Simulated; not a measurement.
CsCl-type RbCl

The computed numbers are results of PBEsol, scalar-relativistic (no spin polarisation) in a plane-wave PAW code at 420 eV, 8×8×8 k-mesh, Gaussian smearing of 0.05 eV. The datasets are the program's generated set soft_2.

```yaml
crystal:
  lattice:
    - [3.88536, 0.00000, 0.00000]
    - [0.00000, 3.88536, 0.00000]
    - [0.00000, 0.00000, 3.88536]
  atoms:
    - { symbol: Rb, position: [0.00000, 0.00000, 0.00000] }
    - { symbol: Cl, position: [0.50000, 0.50000, 0.50000] }
```

The compound is reported in the structure type of the start.

Elastic constants come from the stress of slightly strained cells with relaxed atoms, in GPa, Voigt order xx, yy, zz, yz, xz, xy in the Cartesian frame of the vectors above.

```
44.6  8.1  8.1  0.0  0.0  0.0
 8.1 44.6  8.1  0.0  0.0  0.0
 8.1  8.1 44.6  0.0  0.0  0.0
 0.0  0.0  0.0  8.5  0.0  0.0
 0.0  0.0  0.0  0.0  8.5  0.0
 0.0  0.0  0.0  0.0  0.0  8.5
```

Question: Work out the Voigt, Reuss and Hill moduli.

Answer: Voigt: K = (C11 + C22 + C33 + 2(C12 + C13 + C23))/9 = 20 GPa, G = (C11 + C22 + C33 − C12 − C13 − C23 + 3(C44 + C55 + C66))/15 = 12.4 GPa. Reuss, from the compliances S = C⁻¹: K = 20 GPa, G = 10.8 GPa. Hill means: K = 20 GPa, G = 11.6 GPa.

Question: And Young's modulus, Poisson's ratio, Pugh's ratio and the anisotropy?

Answer: E = 9KG/(3K + G) = 29 GPa, ν = (3K − 2G)/(6K + 2G) = 0.26, K/G = 1.75 (under the 1.75 that Pugh's rule, made for metals, takes as the line between brittle and ductile), universal anisotropy index 5G_V/G_R + K_V/K_R − 6 = 0.74. The eigenvalues of C are 8.5, 8.5, 8.5, 36, 36, 61 GPa, all positive.

Question: What sound velocities and Debye temperature follow for a polycrystal?

Answer: With a density of 3.423 g/cm³ (mean mass 60.5 u, 29.33 Å³/atom), K = 20.22 and G = 11.61 GPa from the unrounded constants, v_l = √((K + 4G/3)/ρ) = 3230 m/s and v_t = √(G/ρ) = 1840 m/s. The mean [(1/v_l³ + 2/v_t³)/3]^(−1/3) is 2050 m/s, and θ_D = (ħ/k_B)(6π²/V)^(1/3) v_m ≈ 200 K, with V the volume an atom. This is the low-temperature, elastic estimate.

For a cubic crystal three numbers say it all: C11 = 44.6, C12 = 8.1, C44 = 8.5 GPa. K = (C11 + 2C12)/3 = 20.2 GPa. The two shear moduli are C44 and C′ = (C11 − C12)/2 = 18.3 GPa, so Zener's ratio C44/C′ is 0.47: the crystal is stiffest along ⟨100⟩ and softest along ⟨111⟩. The Cauchy pressure C12 − C44 is -0.4 GPa; pair forces would make it zero if every atom sat on a centre of inversion, as here.

The equation of state, an independent route, gives B0 = 20 GPa, against 20 GPa here.

It took about 18 core-seconds on a shared host.

